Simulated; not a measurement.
Structures of PbW3: which is lowest?

Plane-wave DFT with scalar-relativistic PAW potentials, cutoff 420 eV, Γ-centred meshes chosen by cell and gap, Gaussian smearing with energies taken to zero width. Every cell was relaxed (cell and atoms) in a run of its own, within the symmetry of its start. Functional: PBE.

Relaxed structures (starts from databases or built by putting these elements on another compound's sites):
A. Pm-3n, 8 atoms in the computed cell, a = 5.203 Å; sites (symmetry × multiplicity) Pb m-3. × 2, W -4m.2 × 6; start: built
B. Fm-3m, 4 atoms in the computed cell, a = 6.574 Å; sites (symmetry × multiplicity) Pb m-3m × 4, W -43m × 8 + m-3m × 4; start: built

Task: Rank them by energy. Could pressure change the order?

Result:
| structure | group | E − E(lowest) (meV/atom) | V (Å³/atom) | gap on mesh (eV) |
| --- | --- | --- | --- | --- |
| A | Pm-3n | 0.0 | 17.61 | 0.00 |
| B | Fm-3m | 119 | 17.76 | 0.00 |

A is lowest, 119 meV/atom under B. The lowest is also the densest of these, so pressure wouldn't bring one of the others in at first order. Other structures may lie lower than all of these, and vibrations aren't counted.

Spin-orbit coupling is left out, which matters for the bands of heavy elements. For Tl, Pb and Bi spin-orbit coupling shifts energies too.

Cost: of two timed runs behind this (PBE cell relaxation; inputs of 4 to 8 atoms), the shorter took 35 s of wall time and the longer 89 s, on one thread of Intel Xeon Platinum 8375C (Ice Lake). Launch command: `dft run input.yaml --threads 1 --pin off --max-ram 2560MiB --backend cpu --events-out ev --progress --plain --runs-dir out`. The hosts were shared with other jobs. The program was a development build.
